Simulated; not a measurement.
Input

```yaml
crystal:
  lattice:
    - [0.0, 4.5166611723, 4.5166611723]
    - [4.5166611723, 0.0, 4.5166611723]
    - [4.5166611723, 4.5166611723, 0.0]
  atoms:
    - { symbol: Ca, position: [0.125, 0.125, 0.125] }
    - { symbol: Ca, position: [0.875, 0.875, 0.875] }
hamiltonian:
  xc: blyp
  pseudopotentials:
    kind: paw
    paw:
      Ca: "pseudopotentials/Ca.paw"
basis:
  ecutwfc: 420
  fft_grid_basis: typed
kpoints:
  mp_grid: { grid: [10, 10, 10], shift: [0, 0, 0] }
magnetization:
  spin_polarized: false
scf:
  occupations: { method: fermi_dirac, width: 0.1 }
```

and its output:

```
Engine: dft, aarch64-unknown-linux-gnu
Pseudopotentials: kind: paw
Pseudopotential: Ca, paw, valence charge 10, recommended cutoff 420 eV (normal) 
Functional definition: BLYP
  parameter beta = 0.0042
  parameter a = 0.04918
  parameter b = 0.132
  parameter c = 0.2533
  parameter d = 0.349
  exchange = b88_x(beta = beta)
  correlation = lyp_c(a = a, b = b, c = c, d = d)
Crystal: 2 atoms, lattice volume = 184.282 Å³
Basis set: ecut = 420 eV, 3647 PW (Γ), exchange–correlation on 90×90×90 points (8 copies of the dense FFT grid, shifted against one another)
Bands: 14, of which v1, the nominal top of the filled ones, is band 10 counted from 1 (9 counted from 0)
Symmetry: 48 space group operations
Space group: Fd-3m (ITA 227), of the structure as read, at distance tolerance 5.7e-5 Å
k-points: 47 of 1000
Non-local potential: Ca, projectors of the file, l = 0: 3, l = 1: 2, l = 2: 2
PAW form: soft (Blöchl's): semilocal exchange-correlation on the pseudo side does not see the compensation charge
PAW frozen core: Ca, regenerated for the run's functional, and the local potential with it (the file was generated under x = pbe(κ = 0.804, μ = 0.2195149727645171), c = pbe(β = 0.06672455060314922))
PAW one-centre angular grid: Ca, 110 points (default); XC on 64 Gauss nodes
Initial density: superposition of atomic densities (neutral atoms: chi_scale 0, normalization atom), corrected by the library's trained network
Initial wavefunctions: pseudopotential atomic-orbital guess
Functional: x = b88, c = lyp
SCF iter   1: F=—  HF=-3643.794009 eV  |F-HF|=—  |Δ(HF+E_count)|=         —  Δρ=2.57e-3  dr2=2.20e-2  ethr=1.77e-3  ⟨swp⟩=7.9  Hψ=10248  notcnv=0
automatic band count: the SCF goes on with 18 bands, as 14 were too few: the levels above may hold too much charge
SCF iter   2: F=—  HF=-3643.796030 eV  |F-HF|=—  |Δ(HF+E_count)|=   2.02e-3  Δρ=8.49e-4  dr2=6.41e-3  ethr=1.10e-4  ⟨swp⟩=2.0  Hψ=1692  notcnv=0
SCF iter   3: F=—  HF=-3643.794979 eV  |F-HF|=—  |Δ(HF+E_count)|=   1.05e-3  Δρ=3.14e-4  dr2=1.09e-4  ethr=3.20e-5  ⟨swp⟩=2.0  Hψ=1015  notcnv=0
SCF iter   4: F=—  HF=-3643.794992 eV  |F-HF|=—  |Δ(HF+E_count)|=   1.29e-5  Δρ=8.87e-5  dr2=1.58e-5  ethr=5.45e-7  ⟨swp⟩=2.0  Hψ=1530  notcnv=0
SCF iter   5: F=—  HF=-3643.795060 eV  |F-HF|=—  |Δ(HF+E_count)|=   6.85e-5  Δρ=1.87e-5  dr2=1.27e-6  ethr=7.91e-8  ⟨swp⟩=2.0  Hψ=1434  notcnv=0
SCF iter   6: F=—  HF=-3643.795062 eV  |F-HF|=—  |Δ(HF+E_count)|=   1.49e-6  Δρ=6.26e-6  dr2=1.79e-7  ethr=6.34e-9  ⟨swp⟩=2.0  Hψ=955  notcnv=0
SCF iter   7: F=-3643.795062 eV  HF=-3643.795062 eV  |F-HF|=1.19e-9  |Δ(HF+E_count)|=   1.41e-7  Δρ=1.37e-6  dr2=8.56e-9  ethr=5.00e-10  ⟨swp⟩=2.3  Hψ=1148  notcnv=0
SCF 1 converged in 7 iterations: F = -3643.795062 eV  dr2 = 8.56e-9
SCF converged after 7 iterations
Free energy (F): -3643.795062 eV
Harris-Foulkes:  -3643.795062 eV  (|F-HF|=1.19e-9)
Internal energy: -3643.693088 eV  (E = F + TS)
E sigma→0 (E₀):  -3643.744075 eV
Entropy (-TS):   -0.101974 eV (-50.987 meV/atom)
Fermi energy:    1.501020 eV
--- Per-component energies (eV) ---
  E_band       = -439.138503
  E_kinetic    = 546.194025
  E_local      = -2271.059111  (includes V_loc(G=0)·N_el)
  E_nonlocal   = 129.284024
  E_hartree    = 807.981594
  E_xc         = -265.928181
  E_vxc        = -330.318083  (∫ρ·V_xc dr)
  E_paw        = -1731.513770  (= ΣΔE_a)
  E_vpaw       = -129.198651  (= ΣTr[D̂ρ^β])
  E_aug_tail   = -0.000011  (compensation charges beyond the density's cutoff)
  E_ewald      = -858.687193
  E_core_change = 0.035537  (= ΣΔE_core)
  E_smearing   = -0.101974  (= −TS)
  E_closure    = 0.000000  (closes the sum)
  Σ components = -3643.795062   (vs F -3643.795062, Δ=0.00e0)
```

Time and hardware: the run behind this (2 atoms in its input) needed 3.4 s of wall time on 2 threads (processor not recorded). The program was a development build.
